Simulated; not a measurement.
**AgF: how the settings move a single-point run**

Aim: see which settings change the result for AgF, by how much, and at what cost.

Program: an electronic-structure code. Level of theory: reference: DFT, r2SCAN, plane waves, PAW. These are calculated values, not measurements.

1 further run of the same task is left out (it didn't finish).

**1. Starting point**

Symmetry: Fm-3m, No. 225, cubic system. Conventional cell: a = 4.920 Å, b = 4.920 Å, c = 4.920 Å, α = 90.00°, β = 90.00°, γ = 90.00°. Ag (site symmetry m-3m) is surrounded by 6 F at 2.46 Å. F (site symmetry m-3m) is surrounded by 6 Ag at 2.46 Å.

Coordinates:

```cif
data_structure
_symmetry_space_group_name_H-M 'Fm-3m'
_symmetry_Int_Tables_number 225
_cell_length_a 4.9198
_cell_length_b 4.9198
_cell_length_c 4.9198
_cell_angle_alpha 90.000
_cell_angle_beta 90.000
_cell_angle_gamma 90.000
_cell_volume 119.08
loop_
_atom_site_label
_atom_site_type_symbol
_atom_site_symmetry_multiplicity
_atom_site_Wyckoff_symbol
_atom_site_fract_x
_atom_site_fract_y
_atom_site_fract_z
_atom_site_occupancy
Ag1 Ag 4 a 0.00000 0.00000 0.00000 1
F1 F 4 b 0.50000 0.00000 0.00000 1
```

**2. Baseline**

Input file input.yaml:

```yaml
crystal:
  lattice:
    - [0.0, 2.4598884627, 2.4598884627]
    - [2.4598884627, 0.0, 2.4598884627]
    - [2.4598884627, 2.4598884627, 0.0]
  atoms:
    - { symbol: Ag, position: [0.0, 0.0, 0.0] }
    - { symbol: F, position: [0.5, 0.5, 0.5] }
kpoints:
  mp_grid: { grid: [6, 6, 6] }
hamiltonian:
  xc: r2scan
scf:
  occupations: { method: fermi_dirac, width: 0.02 }
  n_extra_bands: 4
output:
  forces: true
  stress: true
  eigenvalues: true
```

Started as:

```
> dft run input.yaml --threads 4 --pin off --max-ram 3686MiB --backend cpu --events-out ev --progress --plain --runs-dir out
```

Log:

```text
Warning: RAYON_NUM_THREADS=4 ignored (pool sized by the plan → 4); use --threads N
scf.n_extra_bands = 4 over 13 filled bands (N_el = 26.0): the run solves 17 bands
Engine: dft, x86_64-unknown-linux-gnu
Pseudopotentials: kind: paw
Pseudopotential: Ag, paw, valence charge 19, recommended cutoff 500 eV (meta_gga), Ag.paw
Pseudopotential: F, paw, valence charge 7, recommended cutoff 500 eV (meta_gga), F.paw
Functional definition: r2SCAN
  parameter k0 = 0.174
  parameter k1 = 0.065
  parameter a1 = 4.9479
  exchange = r2scan_x(k0 = k0, k1 = k1, a1 = a1)
  correlation = r2scan_c
Crystal: 2 atoms, lattice volume = 29.770 Å³
Basis set: ecut = 500 eV, 749 PW (Γ), exchange–correlation on 108×108×108 points (64 copies of the dense FFT grid, shifted against one another)
Bands: 17, of which v1, the nominal top of the filled ones, is band 13 counted from 1 (12 counted from 0)
Symmetry: 48 space group operations
Space group: Fm-3m (ITA 225), of the structure as read, at distance tolerance 3.1e-5 Å
k-points: 16 of 216
Non-local potential: Ag, projectors of the file, l = 0: 3, l = 1: 2, l = 2: 2, l = 3: 1
Non-local potential: F, projectors of the file, l = 0: 2, l = 1: 2, l = 2: 1
PAW form: soft (Blöchl's): semilocal exchange-correlation on the pseudo side does not see the compensation charge
PAW frozen core: Ag, regenerated for the run's functional (the file was generated under x = pbe(κ = 0.804, μ = 0.2195149727645171), c = pbe(β = 0.06672455060314922))
PAW frozen core: F, regenerated for the run's functional (the file was generated under x = pbe(κ = 0.804, μ = 0.2195149727645171), c = pbe(β = 0.06672455060314922))
PAW one-centre angular grid: Ag, 590 points (default); XC on 160 Gauss nodes
PAW one-centre angular grid: F, 302 points (default); XC on 160 Gauss nodes
Initial density: superposition of atomic densities (neutral atoms: chi_scale 0, normalization atom), corrected by the library's trained network
Initial wavefunctions: pseudopotential atomic-orbital guess
Functional: x = r2scan, c = r2scan; τ floored in thin density (d = 2e-4 eV/Å³)
SCF iter   1: F=—  HF=-8413.081542 eV  |F-HF|=—  |Δ(HF+E_count)|=         —  Δρ=1.45e-2  dr2=5.59e-2  dr2_τ=3.17e-2  ethr=1.77e-3  ⟨swp⟩=5.1  Hψ=1209  notcnv=0
preconditioner: auto → none  [insulator: Δε(μ)=0.117 eV  Ē_g=14.968 eV  σ=0.020 eV  W_gap=0.74  n_scr=14 (ndim 8)  ℏωp=28.9 eV  f_vac=0.034  D(μ)=0.20/eV (n_scr^D=0)  ε∞_Penn≈4.7]
SCF iter   2: F=—  HF=-8413.081613 eV  |F-HF|=—  |Δ(HF+E_count)|=   7.16e-5  Δρ=9.93e-3  dr2=1.16e-2  dr2_τ=2.69e-3  ethr=2.15e-4  ⟨swp⟩=2.0  Hψ=608  notcnv=0
SCF iter   3: F=—  HF=-8413.079177 eV  |F-HF|=—  |Δ(HF+E_count)|=   2.44e-3  Δρ=3.09e-3  dr2=1.36e-3  dr2_τ=2.42e-4  ethr=4.47e-5  ⟨swp⟩=2.2  Hψ=483  notcnv=0
SCF iter   4: F=—  HF=-8413.079066 eV  |F-HF|=—  |Δ(HF+E_count)|=   1.11e-4  Δρ=1.43e-3  dr2=4.08e-4  dr2_τ=3.68e-5  ethr=5.21e-6  ⟨swp⟩=2.1  Hψ=427  notcnv=0
SCF iter   5: F=—  HF=-8413.078960 eV  |F-HF|=—  |Δ(HF+E_count)|=   1.06e-4  Δρ=2.32e-4  dr2=1.17e-5  dr2_τ=1.18e-6  ethr=1.57e-6  ⟨swp⟩=2.0  Hψ=354  notcnv=0
SCF iter   6: F=—  HF=-8413.078949 eV  |F-HF|=—  |Δ(HF+E_count)|=   1.20e-5  Δρ=3.38e-5  dr2=1.31e-7  dr2_τ=4.25e-8  ethr=4.51e-8  ⟨swp⟩=2.1  Hψ=394  notcnv=0
SCF iter   7: F=-8413.078949 eV  HF=-8413.078949 eV  |F-HF|=2.27e-8  |Δ(HF+E_count)|=   7.41e-8  Δρ=1.04e-5  dr2=2.85e-8  dr2_τ=1.56e-9  ethr=3.85e-10  ⟨swp⟩=4.8  Hψ=1063  notcnv=0
SCF 1 converged in 7 iterations: F = -8413.078949 eV  dr2 = 2.85e-8
SCF converged after 7 iterations
Free energy (F): -8413.078949 eV
Harris-Foulkes:  -8413.078949 eV  (|F-HF|=2.27e-8)
Internal energy: -8413.078121 eV  (E = F + TS)
E sigma→0 (E₀):  -8413.078535 eV
Entropy (-TS):   -0.000828 eV (-0.414 meV/atom)
Fermi energy:    8.968004 eV
--- Per-component energies (eV) ---
  E_band       = -361.331820
  E_kinetic    = 736.634345
  E_local      = -3091.061172  (includes V_loc(G=0)·N_el)
  E_nonlocal   = 159.415984
  E_hartree    = 1342.480344
  E_xc         = -255.293852
  E_vxc        = -375.249630  (∫ρ·V_xc dr)
  E_paw        = -4129.532770  (= ΣΔE_a)
  E_vpaw       = -503.037261  (= ΣTr[D̂ρ^β])
  E_aug_tail   = 0.001201  (compensation charges beyond the density's cutoff)
  E_vtau       = 27.000065  (kinetic-family band-sum trace: ∫τ·v_τ [+ j·A + Jᵃ·Aᵃ] dr)
  E_ewald      = -3175.181498
  E_core_change = -0.540702  (= ΣΔE_core)
  E_smearing   = -0.000828  (= −TS)
  E_closure    = 0.000000  (closes the sum)
  Σ components = -8413.078949   (vs F -8413.078949, Δ=0.00e0)
--- Forces (eV/Å), atoms counted from 1 ---
  atom   1  Ag    -0.00000000     0.00000000    -0.00000000
  atom   2  F      0.00000000    -0.00000000    -0.00000000
  max |Σ_I F_I| component: 2.79e-29 eV/Å
--- Stress (GPa, compression-positive) ---
       -0.041768       0.000000      -0.000000
        0.000000      -0.041768      -0.000000
        0.000000      -0.000000      -0.041768
  P = ⅓ Tr σ = -0.0418 GPa (-0.418 kbar)
--- Band table (eV; the first three rows and the last of 16) ---
  k-point 0: bands = ["-82.4990", "-45.1912", "-45.1912", "-45.1912", "-14.5989", "5.4155", "5.4155", "5.4155", "7.0164", "7.0164", "7.0164", "7.4043", "7.4043", "8.8808", "24.6083", "27.7742", "27.7742"]
  k-point 1: bands = ["-82.4988", "-45.1953", "-45.1918", "-45.1918", "-14.5599", "4.7072", "5.0097", "5.0097", "7.1611", "7.1611", "7.1835", "7.8754", "7.8754", "9.9383", "22.4548", "25.7949", "25.7949"]
  k-point 2: bands = ["-82.4983", "-45.2033", "-45.1931", "-45.1931", "-14.4811", "3.7718", "4.4610", "4.4610", "7.4387", "7.4387", "7.4968", "8.5919", "8.5919", "12.1109", "18.4266", "23.6916", "23.6916"]
  k-point 15: bands = ["-82.4978", "-45.2040", "-45.1997", "-45.1976", "-14.4420", "4.3015", "4.4290", "4.6533", "6.9996", "7.4998", "7.6296", "7.8135", "8.3234", "15.6611", "17.1890", "19.1291", "21.0968"]
```

It took 1.7 s on 4 threads of an x86-64 CPU, shared host; peak memory 0.39 GiB.

**3. Changing settings: occupations.width 0.2**

Changes to input.yaml since step 2:

```diff
@@ -13,3 +13,3 @@
 scf:
-  occupations: { method: fermi_dirac, width: 0.02 }
+  occupations: { method: fermi_dirac, width: 0.2 }
   n_extra_bands: 4
```

Started as:

```
> dft run input.yaml --threads 4 --pin off --max-ram 3686MiB --backend cpu --events-out ev --progress --plain --runs-dir out
```

Log:

```text
Warning: RAYON_NUM_THREADS=4 ignored (pool sized by the plan → 4); use --threads N
scf.n_extra_bands = 4 over 13 filled bands (N_el = 26.0): the run solves 17 bands
[... 10 set-up lines as earlier in the session ...]
Crystal: 2 atoms, lattice volume = 29.770 Å³
Basis set: ecut = 500 eV, 749 PW (Γ), exchange–correlation on 108×108×108 points (64 copies of the dense FFT grid, shifted against one another)
Bands: 17, of which v1, the nominal top of the filled ones, is band 13 counted from 1 (12 counted from 0)
[... 2 set-up lines as earlier in the session ...]
k-points: 16 of 216
[... 10 set-up lines as earlier in the session ...]
SCF iter   1: F=—  HF=-8413.092265 eV  |F-HF|=—  |Δ(HF+E_count)|=         —  Δρ=1.39e-2  dr2=5.09e-2  dr2_τ=3.16e-2  ethr=1.77e-3  ⟨swp⟩=4.0  Hψ=1115  notcnv=0
preconditioner: auto → none  [insulator: Δε(μ)=1.030 eV  Ē_g=14.977 eV  σ=0.200 eV  W_gap=0.85  n_scr=14 (ndim 8)  ℏωp=28.9 eV  f_vac=0.034  D(μ)=0.12/eV (n_scr^D=0)  ε∞_Penn≈4.7]
SCF iter   2: F=—  HF=-8413.093364 eV  |F-HF|=—  |Δ(HF+E_count)|=   1.10e-3  Δρ=9.73e-3  dr2=1.15e-2  dr2_τ=2.55e-3  ethr=1.96e-4  ⟨swp⟩=2.0  Hψ=589  notcnv=0
SCF iter   3: F=—  HF=-8413.091029 eV  |F-HF|=—  |Δ(HF+E_count)|=   2.33e-3  Δρ=3.06e-3  dr2=1.35e-3  dr2_τ=2.45e-4  ethr=4.40e-5  ⟨swp⟩=2.0  Hψ=381  notcnv=0
SCF iter   4: F=—  HF=-8413.090911 eV  |F-HF|=—  |Δ(HF+E_count)|=   1.18e-4  Δρ=1.31e-3  dr2=3.37e-4  dr2_τ=3.05e-5  ethr=5.18e-6  ⟨swp⟩=2.3  Hψ=386  notcnv=0
SCF iter   5: F=—  HF=-8413.090828 eV  |F-HF|=—  |Δ(HF+E_count)|=   8.29e-5  Δρ=2.08e-4  dr2=9.07e-6  dr2_τ=9.57e-7  ethr=1.29e-6  ⟨swp⟩=2.0  Hψ=354  notcnv=0
SCF iter   6: F=—  HF=-8413.090824 eV  |F-HF|=—  |Δ(HF+E_count)|=   4.04e-6  Δρ=4.63e-5  dr2=3.94e-7  dr2_τ=5.42e-8  ethr=3.49e-8  ⟨swp⟩=2.0  Hψ=410  notcnv=0
SCF iter   7: F=-8413.090824 eV  HF=-8413.090824 eV  |F-HF|=3.02e-8  |Δ(HF+E_count)|=   1.68e-8  Δρ=1.31e-5  dr2=3.98e-8  dr2_τ=2.30e-9  ethr=3.85e-10  ⟨swp⟩=4.9  Hψ=1130  notcnv=0
SCF 1 converged in 7 iterations: F = -8413.090824 eV  dr2 = 3.98e-8
SCF converged after 7 iterations
Free energy (F): -8413.090824 eV
Harris-Foulkes:  -8413.090824 eV  (|F-HF|=3.02e-8)
Internal energy: -8413.062669 eV  (E = F + TS)
E sigma→0 (E₀):  -8413.076746 eV
Entropy (-TS):   -0.028156 eV (-14.078 meV/atom)
Fermi energy:    9.562749 eV
--- Per-component energies (eV) ---
  E_band       = -361.739476
  E_kinetic    = 736.528167
  E_local      = -3090.497063  (includes V_loc(G=0)·N_el)
  E_nonlocal   = 159.349675
  E_hartree    = 1342.013617
  E_xc         = -255.290637
  E_vxc        = -375.242128  (∫ρ·V_xc dr)
  E_paw        = -4129.445428  (= ΣΔE_a)
  E_vpaw       = -502.901114  (= ΣTr[D̂ρ^β])
  E_aug_tail   = 0.001201  (compensation charges beyond the density's cutoff)
  E_vtau       = 26.997191  (kinetic-family band-sum trace: ∫τ·v_τ [+ j·A + Jᵃ·Aᵃ] dr)
  E_ewald      = -3175.181498
  E_core_change = -0.540702  (= ΣΔE_core)
  E_smearing   = -0.028156  (= −TS)
  E_closure    = -0.000000  (closes the sum)
  Σ components = -8413.090824   (vs F -8413.090824, Δ=0.00e0)
--- Forces (eV/Å), atoms counted from 1 ---
  atom   1  Ag    -0.00000000     0.00000000     0.00000000
  atom   2  F      0.00000000     0.00000000     0.00000000
  max |Σ_I F_I| component: 2.38e-29 eV/Å
--- Stress (GPa, compression-positive) ---
       -0.093687       0.000000       0.000000
        0.000000      -0.093687       0.000000
       -0.000000       0.000000      -0.093687
  P = ⅓ Tr σ = -0.0937 GPa (-0.937 kbar)
--- Band table (eV; the first three rows and the last of 16) ---
  k-point 0: bands = ["-82.5269", "-45.2175", "-45.2175", "-45.2175", "-14.6005", "5.4140", "5.4140", "5.4140", "6.9973", "6.9973", "6.9973", "7.3844", "7.3844", "8.8768", "24.6097", "27.7697", "27.7697"]
  k-point 1: bands = ["-82.5267", "-45.2215", "-45.2181", "-45.2181", "-14.5615", "4.7046", "5.0057", "5.0057", "7.1420", "7.1420", "7.1655", "7.8578", "7.8578", "9.9345", "22.4513", "25.7893", "25.7893"]
  k-point 2: bands = ["-82.5263", "-45.2296", "-45.2193", "-45.2193", "-14.4827", "3.7685", "4.4556", "4.4556", "7.4191", "7.4191", "7.4793", "8.5755", "8.5755", "12.1072", "18.4219", "23.6867", "23.6867"]
  k-point 15: bands = ["-82.5258", "-45.2302", "-45.2260", "-45.2239", "-14.4437", "4.2994", "4.4250", "4.6506", "6.9827", "7.4801", "7.6104", "7.7928", "8.3052", "15.6545", "17.1858", "19.1249", "21.0919"]
```

Run time: 1.7 s. Hardware: 4 threads of an x86-64 CPU, shared host; peak memory 0.39 GiB.

Changing the smearing moves the energy by +0.9 meV/atom (σ→0 values).

**4. Variant: dr2_threshold 1.0e-12**

Changes to input.yaml since step 2:

```diff
@@ -15,2 +15,4 @@
   n_extra_bands: 4
+  convergence: { dr2_threshold: 1.0e-12 }
+  max_iter: 55
 output:
```

Started as:

```
> dft run input.yaml --threads 4 --pin off --max-ram 3686MiB --backend cpu --events-out ev --progress --plain --runs-dir out
```

Log:

```text
Warning: RAYON_NUM_THREADS=4 ignored (pool sized by the plan → 4); use --threads N
scf.n_extra_bands = 4 over 13 filled bands (N_el = 26.0): the run solves 17 bands
[... 10 set-up lines as earlier in the session ...]
Crystal: 2 atoms, lattice volume = 29.770 Å³
Basis set: ecut = 500 eV, 749 PW (Γ), exchange–correlation on 108×108×108 points (64 copies of the dense FFT grid, shifted against one another)
Bands: 17, of which v1, the nominal top of the filled ones, is band 13 counted from 1 (12 counted from 0)
[... 2 set-up lines as earlier in the session ...]
k-points: 16 of 216
[... 10 set-up lines as earlier in the session ...]
SCF iter   1: F=—  HF=-8413.081542 eV  |F-HF|=—  |Δ(HF+E_count)|=         —  Δρ=1.45e-2  dr2=5.59e-2  dr2_τ=3.17e-2  ethr=1.77e-3  ⟨swp⟩=5.1  Hψ=1209  notcnv=0
preconditioner: auto → none  [insulator: Δε(μ)=0.117 eV  Ē_g=14.968 eV  σ=0.020 eV  W_gap=0.74  n_scr=14 (ndim 8)  ℏωp=28.9 eV  f_vac=0.034  D(μ)=0.20/eV (n_scr^D=0)  ε∞_Penn≈4.7]
SCF iter   2: F=—  HF=-8413.081613 eV  |F-HF|=—  |Δ(HF+E_count)|=   7.16e-5  Δρ=9.93e-3  dr2=1.16e-2  dr2_τ=2.69e-3  ethr=2.15e-4  ⟨swp⟩=2.0  Hψ=608  notcnv=0
SCF iter   3: F=—  HF=-8413.079177 eV  |F-HF|=—  |Δ(HF+E_count)|=   2.44e-3  Δρ=3.09e-3  dr2=1.36e-3  dr2_τ=2.42e-4  ethr=4.47e-5  ⟨swp⟩=2.2  Hψ=483  notcnv=0
SCF iter   4: F=—  HF=-8413.079066 eV  |F-HF|=—  |Δ(HF+E_count)|=   1.11e-4  Δρ=1.43e-3  dr2=4.08e-4  dr2_τ=3.68e-5  ethr=5.21e-6  ⟨swp⟩=2.1  Hψ=427  notcnv=0
SCF iter   5: F=—  HF=-8413.078960 eV  |F-HF|=—  |Δ(HF+E_count)|=   1.06e-4  Δρ=2.32e-4  dr2=1.17e-5  dr2_τ=1.18e-6  ethr=1.57e-6  ⟨swp⟩=2.0  Hψ=354  notcnv=0
SCF iter   6: F=—  HF=-8413.078943 eV  |F-HF|=—  |Δ(HF+E_count)|=   1.78e-5  Δρ=3.38e-5  dr2=1.31e-7  dr2_τ=4.25e-8  ethr=4.51e-8  ⟨swp⟩=2.1  Hψ=395  notcnv=0
SCF iter   7: F=—  HF=-8413.078949 eV  |F-HF|=—  |Δ(HF+E_count)|=   5.94e-6  Δρ=1.04e-5  dr2=2.88e-8  dr2_τ=1.56e-9  ethr=5.03e-10  ⟨swp⟩=2.0  Hψ=404  notcnv=0
SCF iter   8: F=—  HF=-8413.078949 eV  |F-HF|=—  |Δ(HF+E_count)|=   5.48e-9  Δρ=1.72e-6  dr2=8.17e-10  dr2_τ=6.70e-11  ethr=1.11e-10  ⟨swp⟩=2.5  Hψ=384  notcnv=0
SCF iter   9: F=—  HF=-8413.078949 eV  |F-HF|=—  |Δ(HF+E_count)|=  1.80e-10  Δρ=1.61e-7  dr2=6.41e-12  dr2_τ=6.51e-13  ethr=3.14e-12  ⟨swp⟩=2.3  Hψ=370  notcnv=0
SCF iter  10: F=-8413.078949 eV  HF=-8413.078949 eV  |F-HF|=3.64e-12  |Δ(HF+E_count)|=  1.82e-12  Δρ=7.22e-9  dr2=1.73e-14  dr2_τ=6.55e-16  ethr=1.00e-12  ⟨swp⟩=4.9  Hψ=1007  notcnv=0
SCF 1 converged in 10 iterations: F = -8413.078949 eV  dr2 = 1.73e-14
SCF converged after 10 iterations
Free energy (F): -8413.078949 eV
Harris-Foulkes:  -8413.078949 eV  (|F-HF|=3.64e-12)
Internal energy: -8413.078121 eV  (E = F + TS)
E sigma→0 (E₀):  -8413.078535 eV
Entropy (-TS):   -0.000828 eV (-0.414 meV/atom)
Fermi energy:    8.967948 eV
--- Per-component energies (eV) ---
  E_band       = -361.333376
  E_kinetic    = 736.633951
  E_local      = -3091.063030  (includes V_loc(G=0)·N_el)
  E_nonlocal   = 159.416319
  E_hartree    = 1342.482499
  E_xc         = -255.293752
  E_vxc        = -375.249475  (∫ρ·V_xc dr)
  E_paw        = -4129.533109  (= ΣΔE_a)
  E_vpaw       = -503.037396  (= ΣTr[D̂ρ^β])
  E_aug_tail   = 0.001201  (compensation charges beyond the density's cutoff)
  E_vtau       = 27.000048  (kinetic-family band-sum trace: ∫τ·v_τ [+ j·A + Jᵃ·Aᵃ] dr)
  E_ewald      = -3175.181498
  E_core_change = -0.540702  (= ΣΔE_core)
  E_smearing   = -0.000828  (= −TS)
  E_closure    = 0.000000  (closes the sum)
  Σ components = -8413.078949   (vs F -8413.078949, Δ=0.00e0)
--- Forces (eV/Å), atoms counted from 1 ---
  atom   1  Ag    -0.00000000    -0.00000000    -0.00000000
  atom   2  F      0.00000000    -0.00000000     0.00000000
  max |Σ_I F_I| component: 3.01e-29 eV/Å
--- Stress (GPa, compression-positive) ---
       -0.041321       0.000000      -0.000000
        0.000000      -0.041321       0.000000
       -0.000000      -0.000000      -0.041321
  P = ⅓ Tr σ = -0.0413 GPa (-0.413 kbar)
--- Band table (eV; the first three rows and the last of 16) ---
  k-point 0: bands = ["-82.4992", "-45.1914", "-45.1914", "-45.1914", "-14.5987", "5.4157", "5.4157", "5.4157", "7.0162", "7.0162", "7.0162", "7.4041", "7.4041", "8.8808", "24.6083", "27.7742", "27.7742"]
  k-point 1: bands = ["-82.4989", "-45.1954", "-45.1920", "-45.1920", "-14.5597", "4.7074", "5.0098", "5.0098", "7.1610", "7.1610", "7.1834", "7.8754", "7.8754", "9.9383", "22.4547", "25.7949", "25.7949"]
  k-point 2: bands = ["-82.4985", "-45.2035", "-45.1932", "-45.1932", "-14.4809", "3.7719", "4.4611", "4.4611", "7.4386", "7.4386", "7.4967", "8.5919", "8.5919", "12.1109", "18.4266", "23.6916", "23.6916"]
  k-point 15: bands = ["-82.4980", "-45.2042", "-45.1999", "-45.1978", "-14.4418", "4.3016", "4.4291", "4.6534", "6.9995", "7.4997", "7.6295", "7.8133", "8.3233", "15.6611", "17.1890", "19.1291", "21.0968"]
```

Run time: 2.1 s. Hardware: 4 threads of an x86-64 CPU, shared host; peak memory 0.39 GiB.

The changed convergence setting doesn't alter the result here (within 0.5 meV/atom). Cost: 10 SCF cycles against 7.

(Part 1 of 2 ends here.)
